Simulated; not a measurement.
Single point with PBE, no spin polarisation. Cutoff 420 eV, PAW datasets, 9×9×8 Γ-centred k mesh, fermi-dirac filling (width 0.1 eV).

Computed maps in the lattice plane spanned by a (left to right, 3.93 Å, 12 points from zero) and b (bottom to top, 5.76 Å, 17 points from zero), 70° apart, at height 0.250 along c. The fields are smooth PAW ones with compensation charges, not the true ones near nuclei.

Valence density. Digits on a logarithmic scale: 0 up to 0.03 e/Å³, each further digit a factor of 1.6, 9 from 1.3 e/Å³ up:
```
999644334579
999854333579
999964333469
999964333346
678754333345
455544322233
344443322223
345554322222
457776432222
478998743223
579999974223
479999985323
468999986433
347899986433
445688876444
554556655455
876544444567
```

Q: The cell is LaNi. Which atoms lie within 0.2 Å of this plane, and where (fractions of a and b)?

A: Ni at (0.07, 0.86), La at (0.36, 0.28). The whole cell:
```
CELL_PARAMETERS angstrom
3.93422 0.00000 0.00000
1.96711 -5.41395 0.00000
0.00000 0.00000 -4.48707
ATOMIC_POSITIONS crystal
Ni 0.07240 0.85520 0.25000
Ni 0.92760 0.14480 0.75000
La 0.36178 0.27644 0.25000
La 0.63822 0.72356 0.75000
```

Origin: a known structure type with other elements, at an estimated volume, so it need not be a known compound. Caveats: no spin polarisation, so a magnetic state may lie lower; f levels without a U or exact exchange are poorly placed.

Timing: the run behind this (4 atoms in its input) needed 51 s of wall time on one thread (processor not recorded). The program was a development build.
